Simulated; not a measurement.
# A Mg vacancy in rocksalt MgO, 63 atoms, charge −2

All numbers come from an electronic-structure code (PAW, plane waves, no spin–orbit coupling) at the single k point (¼, ¼, ¼) without its symmetry partners. The atoms were relaxed with PBEsol in a fixed cell; other functionals are single points on those atoms unless said otherwise. The valence top and gap of the host come from its small cell on a dense mesh, with the band extrema sought between the mesh points, lined up by the mean potential, PBEsol gap 4.62 eV, r²SCAN gap 5.61 eV. The charge correction uses an assumed dielectric constant of 9.8.

Cell: a = 8.429 Å, b = 8.429 Å, c = 8.429 Å, α = 90.00°, β = 90.00°, γ = 90.00°.

Nearest atoms after relaxation, from the placed atom (for vacancies from the middle of the vacant sites): O at 2.23 Å, O at 2.23 Å, O at 2.23 Å, O at 2.23 Å, O at 2.24 Å, O at 2.24 Å, Mg at 2.90 Å, Mg at 2.90 Å.

Chemical potentials μ are those of reference phases of the elements at zero temperature by the same functional (the usual solids, diamond for C, grey Sn, and the molecules H2, N2, O2, F2, Cl2, Br2 and S8).

| functional | E(defect) − E(host) − Σ nμ + q·E_VBM (eV) | monopole (eV) | alignment (eV) | formation energy at E_F = VBM (eV) | moment (μB) | wall time, shared host |
| --- | --- | --- | --- | --- | --- | --- |
| PBEsol | 7.98 | 0.99 | 0.26 | 9.23 | 0.0 | 5 s on NVIDIA H100 (relaxation) |

(1) Estimate the formation energy and moment that r²SCAN gives on these atoms.

(2) How does the monopole term follow by hand for this cubic cell?

r²SCAN one-electron levels near the gap (the ten most localised at most), from the host's valence top, not corrected for the charge's images:

```csv
level (eV),spin,filling,atoms sharing it,element of the atom with most weight
-0.20,up,1.00,12.4,O
-0.20,up,1.00,12.4,O
-0.20,down,1.00,12.4,O
-0.20,down,1.00,12.4,O
-0.06,up,1.00,14.0,O
-0.06,up,1.00,14.0,O
-0.06,down,1.00,14.0,O
-0.06,down,1.00,14.0,O
```

All elements are taken at their own reference at once; growth conditions shift these energies, within the limits that competing phases set.

One k point and a cell of this size can leave errors of several tenths of an eV in such numbers.

Answers

(1) 10.00 eV at E_F = VBM (8.73 eV before the monopole term 0.99 eV and the alignment 0.28 eV), moment 0.0 μB.

(2) q²·α·e²/(4πε₀)/(2εL) with the Madelung constant α = 2.837 and e²/4πε₀ = 14.40 eV·Å: 4 × 2.837 × 14.40 / (2 × 9.8 × 8.429) = 0.99 eV.
